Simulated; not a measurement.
# BiSe$_{2}$ single point

input.yaml

```yaml
crystal:
  lattice:
    - [4.177466, 0.0, 0.0]
    - [0.0, 4.177466, 0.0]
    - [0.0, 0.0, 8.535452]
  atoms:
    - { symbol: Se, position: [0.0, 0.0, 0.0] }
    - { symbol: Se, position: [0.5, 0.5, 0.0] }
    - { symbol: Se, position: [0.5, 0.0, 0.63] }
    - { symbol: Se, position: [0.0, 0.5, 0.37] }
    - { symbol: Bi, position: [0.5, 0.0, 0.27] }
    - { symbol: Bi, position: [0.0, 0.5, 0.73] }
  symmetry: { tolerance: 0.0003 }
kpoints:
  mp_grid: { grid: [8, 8, 4], shift: [0, 0, 0] }
  band_path:
    path:
      - [0.0, 0.0, 0.0]
      - [0.0, 0.5, 0.0]
      - [0.5, 0.5, 0.0]
      - [0.0, 0.0, 0.0]
      - [0.0, 0.0, 0.5]
      - [0.0, 0.5, 0.5]
      - [0.5, 0.5, 0.5]
      - [0.0, 0.0, 0.5]
    npoints: 7
magnetization:
  noncollinear: true
  spin_orbit: true
scf:
  occupations: { method: fermi_dirac }
  lower_state_search: "off"
  max_iter: 200
hamiltonian:
  pseudopotentials: { kind: paw_fr }
  xc: r2scan
basis:
  ecutwfc: 500
  fft_grid_basis: typed
output:
  forces: true
  stress: true
  eigenvalues: true
  bader: true
  populations: true
  elf: true
  write_potential: true
  volumetric_format: npy
  dos:
    e_range: [-12, 8]
    de: 0.05
    projected: { site_lists: { Bi: [Bi], Se: [Se] } }
    method: { smearing: { sigma: 0.1, scheme: gaussian } }
checkpoint:
  read: saved_state
```

The saved state is an earlier solution for the same cell, perhaps on another mesh. The state carries no moments; the state need not be the lowest.

Output (shortened):

```
SCF iter   1: F=-46654.5473 eV  Δρ=2.61e-3  dr2=3.43e-2  dr2_τ=2.08e-4  dr2_m=0.00e0 (ungated)  |M|=0.00e0 ∫|m|=0.00e0 μB
SCF iter   2: F=-46654.5567 eV  Δρ=1.93e-3  dr2=2.18e-2  dr2_τ=2.32e-5  dr2_m=0.00e0 (ungated)  |M|=0.00e0 ∫|m|=0.00e0 μB
SCF iter   3: F=-46654.5703 eV  Δρ=5.00e-4  dr2=2.48e-3  dr2_τ=4.32e-6  dr2_m=0.00e0 (ungated)  |M|=0.00e0 ∫|m|=0.00e0 μB
SCF iter   4: F=-46654.5719 eV  Δρ=3.90e-4  dr2=3.74e-4  dr2_τ=1.08e-6  dr2_m=0.00e0 (ungated)  |M|=0.00e0 ∫|m|=0.00e0 μB
SCF iter   5: F=-46654.5720 eV  Δρ=9.39e-5  dr2=8.41e-5  dr2_τ=2.43e-7  dr2_m=0.00e0 (ungated)  |M|=0.00e0 ∫|m|=0.00e0 μB
SCF iter   6: F=-46654.5722 eV  Δρ=6.44e-5  dr2=1.64e-5  dr2_τ=2.66e-8  dr2_m=0.00e0 (ungated)  |M|=0.00e0 ∫|m|=0.00e0 μB
SCF iter   7: F=-46654.5722 eV  Δρ=2.07e-5  dr2=1.42e-6  dr2_τ=1.35e-8  dr2_m=0.00e0 (ungated)  |M|=0.00e0 ∫|m|=0.00e0 μB
SCF iter   8: F=-46654.5722 eV  Δρ=7.37e-6  dr2=2.24e-7  dr2_τ=1.00e-9  dr2_m=0.00e0 (ungated)  |M|=0.00e0 ∫|m|=0.00e0 μB
SCF iter   9: F=-46654.5722 eV  Δρ=2.60e-6  dr2=2.71e-8  dr2_τ=5.37e-11  dr2_m=0.00e0 (ungated)  |M|=0.00e0 ∫|m|=0.00e0 μB
Magnetization: |M| = 0.0000 μB,  M = (+0.0000, +0.0000, +0.0000) μB
Absolute magnetization: 0.0000 μB (∫|m|)
  site 0: m = (+0.0000, +0.0000, +0.0000) μB, |m| = 0.0000 μB  (R = 1.22 Å)
  site 1: m = (+0.0000, +0.0000, +0.0000) μB, |m| = 0.0000 μB  (R = 1.22 Å)
  site 2: m = (+0.0000, +0.0000, +0.0000) μB, |m| = 0.0000 μB  (R = 1.27 Å)
  site 3: m = (+0.0000, +0.0000, +0.0000) μB, |m| = 0.0000 μB  (R = 1.27 Å)
  site 4: m = (+0.0000, +0.0000, +0.0000) μB, |m| = 0.0000 μB  (R = 1.27 Å)
  site 5: m = (+0.0000, +0.0000, +0.0000) μB, |m| = 0.0000 μB  (R = 1.27 Å)
Free energy (F): -46654.5722 eV
Harris-Foulkes:  -46654.5722 eV  (|F-HF|=1.14e-8)
Internal energy: -46654.5338 eV  (E = F + TS)
E sigma→0 (E₀):  -46654.5530 eV
Entropy (-TS):   -0.0384 eV (-6.398 meV/atom)
Fermi energy:    10.4799 eV
--- Forces (eV/Å), atoms counted from 1 ---
  atom   1  Se     0.0000     0.0000     0.0000
  atom   2  Se     0.0000     0.0000     0.0000
  atom   3  Se     0.0000     0.0000    -0.2368
  atom   4  Se     0.0000     0.0000     0.2368
  atom   5  Bi     0.0000     0.0000     0.9273
  atom   6  Bi     0.0000     0.0000    -0.9273
--- Stress (GPa, compression-positive) ---
       -0.2353       0.0000       0.0000
        0.0000      -0.2353       0.0000
        0.0000       0.0000       2.6601
  P = ⅓ Tr σ = 0.7298 GPa (7.298 kbar)
--- Löwdin populations: 6 sites ---
  site symbol       q [e]
     0     Se     16.1964
     1     Se     16.1964
     2     Se     16.4268
     3     Se     16.4268
     4     Bi     14.2546
     5     Bi     14.2546
  spilling = 0.0026 (of n_electrons = 94.0000)
--- Bader charges: 6 sites ---
  site symbol  charge [e]  shift [e]  m_x [muB]  m_y [muB]  m_z [muB]
     0     Se     -0.3883     0.0000     0.0000     0.0000     0.0000
     1     Se     -0.3883     0.0000     0.0000     0.0000     0.0000
     2     Se     -0.7262     0.0000     0.0000     0.0000     0.0000
     3     Se     -0.7262     0.0000     0.0000     0.0000     0.0000
     4     Bi      1.1145     0.0000     0.0000     0.0000     0.0000
     5     Bi      1.1145     0.0000     0.0000     0.0000     0.0000
```

Origin: a known structure type with other elements, at an estimated volume, so it need not be a known compound.

The run behind this (6 atoms in its input) took 3.3 min of wall time on 2 threads (processor not recorded). The program was a development build.
